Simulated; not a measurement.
## YbTl3: Tl on a Yb site + Yb on a Tl site

Level of theory: r2SCAN, no spin polarisation, scalar-relativistic; plane waves to 500 eV (PAW set soft_2), k-mesh 2×2×2 shifted by half a step.

The relaxed host crystal (no gap at this level of theory):

```cif
data_structure
_symmetry_space_group_name_H-M 'P 1'
_symmetry_Int_Tables_number 1
_cell_length_a 4.7625
_cell_length_b 4.7625
_cell_length_c 4.7625
_cell_angle_alpha 90.000
_cell_angle_beta 90.000
_cell_angle_gamma 90.000
_cell_volume 108.02
loop_
_atom_site_label
_atom_site_type_symbol
_atom_site_fract_x
_atom_site_fract_y
_atom_site_fract_z
_atom_site_occupancy
Yb1 Yb 0.00000 0.00000 0.00000 1
Tl1 Tl 0.00000 0.50000 0.50000 1
Tl2 Tl 0.50000 0.50000 0.00000 1
Tl3 Tl 0.50000 0.00000 0.50000 1
```

Supercell of 32 atoms, rows of the matrix [[0,-2,0],[2,0,0],[0,0,2]] times the cell vectors; Tl on a Yb site at (0.000, 0.000, 0.000); Yb on a Tl site at (0.000, 0.500, 0.500) in fractions of the cell above. Atoms are relaxed at the host's cell, from a start shaken by 0.03 Å near the defect.

Task: How does the lattice relax around the defect?

Result: Distances from the Tl atom (Å), by shell of the perfect crystal:

| shell | perfect crystal | relaxed, charge 0 |
| --- | --- | --- |
| 1 Tl | 3.37 | 3.44 |
| 1 Yb | 3.37 | 3.30 |
| 10 Tl | 3.37 | 3.37 (3.20 to 3.44) |

```csv
charge,gap of the cell on the mesh (eV)
0,0.08
```

Formation energy of the neutral defect: -0.08 eV; no atoms are exchanged with the outside, so it hangs on no chemical potential.

Caveats: 4f shell without a U, which puts 4f levels too near the Fermi level; small supercell, so energies and levels can be off by tenths of an eV; one random start near the defect, so other minima are possible.

Wall-clock times, where recorded: r2SCAN single point (32 atoms), 15 s; r2SCAN cell relaxation (4 atoms), 23 s; r2SCAN relaxation (32 atoms), 11 min. They ran on 8 threads of Arm Neoverse V1. Launch command: `dft run input.yaml --threads 8 --pin off --max-ram 14336MiB --backend cpu --events-out ev --progress --plain --runs-dir out`. This isn't a like-for-like benchmark. The machines were shared, and the program was a development build.
